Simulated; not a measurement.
ZrNbP, relaxation

The input file (plane waves):

```yaml
crystal:
  lattice:
    - [6.758482, 0.0, 0.0]
    - [0.0, 3.621859, 0.0]
    - [0.0, 0.0, 8.095437]
  atoms:
    - { symbol: P, position: [0.765, 0.25, 0.613] }
    - { symbol: P, position: [0.735, 0.75, 0.113] }
    - { symbol: P, position: [0.265, 0.25, 0.887] }
    - { symbol: P, position: [0.235, 0.75, 0.387] }
    - { symbol: Nb, position: [0.126, 0.25, 0.544] }
    - { symbol: Nb, position: [0.374, 0.75, 0.044] }
    - { symbol: Nb, position: [0.626, 0.25, 0.956] }
    - { symbol: Nb, position: [0.874, 0.75, 0.456] }
    - { symbol: Zr, position: [0.035, 0.25, 0.173] }
    - { symbol: Zr, position: [0.465, 0.75, 0.673] }
    - { symbol: Zr, position: [0.535, 0.25, 0.327] }
    - { symbol: Zr, position: [0.965, 0.75, 0.827] }
  symmetry: { tolerance: 0.0003 }
kpoints:
  mp_grid: { grid: [4, 7, 3], shift: [0, 0, 0] }
magnetization:
  spin_polarized: false
scf:
  occupations: { method: fermi_dirac }
  lower_state_search: "off"
hamiltonian:
  pseudopotentials: { kind: paw }
  xc: pbe
basis:
  ecutwfc: 420
  fft_grid_basis: typed
relax:
  max_steps: 60
  cell: { p_target: 20.0 }
  f_tol: 0.03
output:
  forces: true
  stress: true
  eigenvalues: true
  bader: true
  populations: true
  elf: true
  write_potential: true
  volumetric_format: npy
  dos:
    e_range: [-12, 8]
    de: 0.05
    projected: { site_lists: { Nb: [Nb], P: [P], Zr: [Zr] } }
checkpoint:
  read: saved_state
```

Launch command:

```bash
dft run input.yaml --threads 2 --pin off --max-ram 3584MiB --backend cpu --events-out ev --progress --plain --runs-dir out
```

Origin of the cell: a known structure type with other elements, at an estimated volume, so it need not be a known compound.

The smearing width isn't typed, so it takes its default of 0.1 eV.

The saved state is a converged single point of the same cell.

Excerpt of the output:

```
Pseudopotentials: kind: paw
Pseudopotential: P, paw, valence charge 5, recommended cutoff 420 eV (normal), P.paw
Pseudopotential: Nb, paw, valence charge 13, recommended cutoff 420 eV (normal), Nb.paw
Pseudopotential: Zr, paw, valence charge 12, recommended cutoff 420 eV (normal), Zr.paw
Functional definition: PBE
  exchange = pbe_x(kappa = kappa, mu = beta*pi^2/3)
  correlation = pbe_c(beta = beta)
Crystal: 12 atoms, lattice volume = 198.162 Å³
Basis set: ecut = 420 eV, 3865 PW (Γ), exchange–correlation on 96×50×120 points (8 copies of the dense FFT grid, shifted against one another)
Bands: 72, of which v1, the nominal top of the filled ones, is band 60 counted from 1 (59 counted from 0)
Symmetry: 8 space group operations
[… 9 lines left out …]
Initial density: read from a saved state, or passed on in memory by an earlier SCF of this step, an earlier step, the calling program or the single point that the run made first
Functional: x = pbe(κ = 0.804, μ = 0.219515), c = pbe(β = 0.066725)
SCF iter   1: F=—  HF=-37976.657408 eV  Δρ=6.91e-4  dr2=8.20e-4
SCF iter   2: F=—  HF=-37976.657597 eV  Δρ=3.75e-4  dr2=1.58e-4
SCF iter   3: F=—  HF=-37976.657677 eV  Δρ=1.00e-4  dr2=2.08e-5
SCF iter   4: F=—  HF=-37976.657677 eV  Δρ=2.12e-5  dr2=7.11e-7
SCF iter   5: F=-37976.657678 eV  HF=-37976.657678 eV  Δρ=3.66e-6  dr2=3.05e-8
relax step   1: F+E_penalty+E_count = -37976.657678 eV  Δ(F+E_penalty+E_count) = +0.000e0 eV  max|allowed force component| = 5.007e0 eV/Å  Δτ_max = 0.0000 Å  P = +16.407 GPa  Ω = 198.162 Å³ […]
relax step   2: F+E_penalty+E_count = -37978.996509 eV  Δ(F+E_penalty+E_count) = -2.339e0 eV  max|allowed force component| = 9.398e-1 eV/Å  Δτ_max = 0.1948 Å  P = +23.555 GPa  Ω = 184.677 Å³ […]
relax step   3: F+E_penalty+E_count = -37979.555790 eV  Δ(F+E_penalty+E_count) = -5.593e-1 eV  max|allowed force component| = 2.809e-1 eV/Å  Δτ_max = 0.0838 Å  P = +20.196 GPa  Ω = 186.854 Å³ […]
relax step   4: F+E_penalty+E_count = -37979.673815 eV  Δ(F+E_penalty+E_count) = -1.180e-1 eV  max|allowed force component| = 1.672e-1 eV/Å  Δτ_max = 0.0314 Å  P = +19.346 GPa  Ω = 187.647 Å³ […]
relax step   5: F+E_penalty+E_count = -37979.607422 eV  Δ(F+E_penalty+E_count) = +6.639e-2 eV  max|allowed force component| = 3.789e-2 eV/Å  Δτ_max = 0.0145 Å  P = +20.141 GPa  Ω = 187.046 Å³ […]
relax step   6: F+E_penalty+E_count = -37979.634342 eV  Δ(F+E_penalty+E_count) = -2.692e-2 eV  max|allowed force component| = 3.844e-2 eV/Å  Δτ_max = 0.0054 Å  P = +19.808 GPa  Ω = 187.263 Å³ […]
relax step   7: F+E_penalty+E_count = -37979.617864 eV  Δ(F+E_penalty+E_count) = -1.044e-2 eV  max|allowed force component| = 2.515e-3 eV/Å  Δτ_max = 0.0025 Å  P = +20.016 GPa  Ω = 187.127 Å³ […]
relax step   8: F+E_penalty+E_count = -37979.615976 eV  Δ(F+E_penalty+E_count) = +1.888e-3 eV  max|allowed force component| = 2.558e-3 eV/Å  Δτ_max = 0.0000 Å  P = +20.008 GPa  Ω = 187.127 Å³  stress off target by 2.39e-2 GPa […]
SCF 8 converged in 8 iterations: F = -37979.615976 eV  dr2 = 3.05e-16
basis re-selected at this cell: Δ(F+E_penalty+E_count) = +1.888e-3 eV, ΔP = -0.008 GPa vs the last step (what re-selecting the basis moved, of the pressure what is left beyond the Pulay corre […]
SCF converged after 8 iterations
Free energy (F): -37979.615976 eV
Harris-Foulkes:  -37979.615976 eV  (|F-HF|=7.28e-12)
Internal energy: -37979.453071 eV  (E = F + TS)
E sigma→0 (E₀):  -37979.534523 eV
Entropy (-TS):   -0.162905 eV (-13.575 meV/atom)
Fermi energy:    17.960662 eV
--- Per-component energies (eV) ---
  E_band       = -296.741658
  E_kinetic    = 3257.585290
  E_local      = -5203.250803  (includes V_loc(G=0)·N_el)
  E_nonlocal   = 931.740611
  E_hartree    = 1699.171939
  E_xc         = -1623.190408
  E_vxc        = -1896.971246  (∫ρ·V_xc dr)
  E_paw        = -26389.260122  (= ΣΔE_a)
  E_vpaw       = -784.189526  (= ΣTr[D̂ρ^β])
  E_aug_tail   = 0.000139  (compensation charges beyond the density's cutoff)
  E_ewald      = -10652.249716
  E_smearing   = -0.162905  (= −TS)
  Σ components = -37979.615976   (vs F -37979.615976, Δ=0.00e0)
--- Forces (eV/Å), atoms counted from 1 ---
  atom   1  P     -0.001588     0.000000    -0.000201
  atom   2  P      0.001588    -0.000000    -0.000201
  atom   3  P     -0.001588     0.000000     0.000201
  atom   4  P      0.001588    -0.000000     0.000201
  atom   5  Nb    -0.001207     0.000000    -0.000204
  atom   6  Nb     0.001207    -0.000000    -0.000204
  atom   7  Nb    -0.001207     0.000000     0.000204
  atom   8  Nb     0.001207    -0.000000     0.000204
  atom   9  Zr    -0.002558    -0.000000     0.001032
  atom  10  Zr     0.002558     0.000000     0.001032
  atom  11  Zr    -0.002558    -0.000000    -0.001032
  atom  12  Zr     0.002558     0.000000    -0.001032
  max |Σ_I F_I| component: 8.67e-19 eV/Å
--- Stress (GPa, compression-positive) ---
       20.002765      -0.000000       0.000000
       -0.000000      19.996841       0.000000
        0.000000       0.000000      20.023882
  P = ⅓ Tr σ = 20.0078 GPa (200.078 kbar)
--- Relaxed structure (7 steps of the walk, 6 accepted, 1 SCFs on fresh bases) ---
  F+E_penalty+E_count = -37979.615976 eV   max|allowed force component| = 2.558e-3 eV/Å   (the final SCF, on the basis selected at the relaxed cell)
  cell:  # Å, volume = 187.1266 Å³
    - [6.700085, 0.0, 0.0]
    - [0.0, 3.461413, 0.0]
    - [0.0, 0.0, 8.068667]
  atoms:
    - { symbol: P, position: [0.757579, 0.250000, 0.640669] }
    - { symbol: P, position: [0.742421, 0.75, 0.140669] }
    - { symbol: P, position: [0.257579, 0.250000, 0.859331] }
    - { symbol: P, position: [0.242421, 0.75, 0.359331] }
    - { symbol: Nb, position: [0.137843, 0.250000, 0.561176] }
    - { symbol: Nb, position: [0.362157, 0.75, 0.061176] }
    - { symbol: Nb, position: [0.637843, 0.250000, 0.938824] }
    - { symbol: Nb, position: [0.862157, 0.75, 0.438824] }
    - { symbol: Zr, position: [0.036924, 0.250000, 0.168130] }
    - { symbol: Zr, position: [0.463076, 0.75, 0.668130] }
    - { symbol: Zr, position: [0.536924, 0.250000, 0.331870] }
    - { symbol: Zr, position: [0.963076, 0.75, 0.831870] }
--- Löwdin populations: 12 sites ---
  site symbol       q [e]
     0      P      4.9427
     1      P      4.9427
     2      P      4.9427
     3      P      4.9427
     4     Nb     13.0405
     5     Nb     13.0405
     6     Nb     13.0405
     7     Nb     13.0405
     8     Zr     11.7995
     9     Zr     11.7995
    10     Zr     11.7995
    11     Zr     11.7995
  spilling = 0.007240 (of n_electrons = 120.000000)
--- Bader charges: 12 sites ---
  site symbol  charge [e]  shift [e]
     0      P     -1.6461     0.0021
     1      P     -1.6461     0.0021
     2      P     -1.6461     0.0021
     3      P     -1.6461     0.0021
     4     Nb      0.4323     0.0015
     5     Nb      0.4322     0.0015
     6     Nb      0.4323     0.0015
     7     Nb      0.4323     0.0015
     8     Zr      1.2138     0.0006
     9     Zr      1.2138     0.0006
    10     Zr      1.2138     0.0006
    11     Zr      1.2138     0.0006
  estimated error of the sums over rays = 9.6e-4 e
```

The starting structure.

Space group Pnma (No. 62); the run's cell has a = 6.758 Å, b = 3.622 Å, c = 8.095 Å, α = 90.00°, β = 90.00°, γ = 90.00°. Shortest distances: Nb–P 2.33 Å, Nb–Nb 2.59 Å, P–Zr 2.76 Å, Nb–Zr 3.07 Å, Zr–Zr 3.37 Å.

After:

Space group Pnma (No. 62); the run's cell has a = 6.700 Å, b = 3.461 Å, c = 8.069 Å, α = 90.00°, β = 90.00°, γ = 90.00°. Shortest distances: Nb–P 2.48 Å, P–Zr 2.63 Å, Nb–Nb 2.72 Å, Nb–Zr 2.91 Å, Zr–Zr 3.26 Å, P–P 3.46 Å.

```yaml
Enthalpy_lowered_by: 361.3 meV/atom
Volume_change: -5.57 %
Final_pressure: 20.01 GPa
Relaxation_steps_listed: 8
```

Caveats: no moments, though an odd count or open d shells may carry them; the given cell is far from equilibrium, with atoms too close or a volume far off; the relaxation held the start's symmetry, so the end may be a saddle point.

The run took 110 s on 2 threads of Intel(R) Xeon(R) 6975P-C (Granite Rapids), with other jobs on the host, peak memory 0.75 GiB, from a saved density.
